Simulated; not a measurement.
## Relaxing phosphorus (fcc)

Computed with an electronic-structure code, DFT, PBEsol, plane waves (420 eV) with PAW, scalar-relativistic. (PAW data from PBE, frozen cores regenerated.)

k-point mesh 14×14×14, Fermi-Dirac smearing 0.1 eV, no spin polarisation. Cell and atoms relax.

Starting structure:

```
CELL_PARAMETERS angstrom
0.00000 1.96707 1.96707
1.96707 0.00000 1.96707
1.96707 1.96707 0.00000
ATOMIC_POSITIONS crystal
P 0.00000 0.00000 0.00000
```

**Question.** The pressure at the start is -7.5 GPa. By how much does the volume change?

**Answer.** From 15.22 to 13.94 Å³ per atom, -8.4 %. The final cell has a = 3.821 Å.

**Question.** How much energy does the relaxation gain?

**Answer.** 32.1 meV per atom.

Cost: the PBEsol relaxation behind this needed 1.9 s of wall time on 2 threads of Arm Neoverse V1. The host was shared with other jobs. The program was a development build.
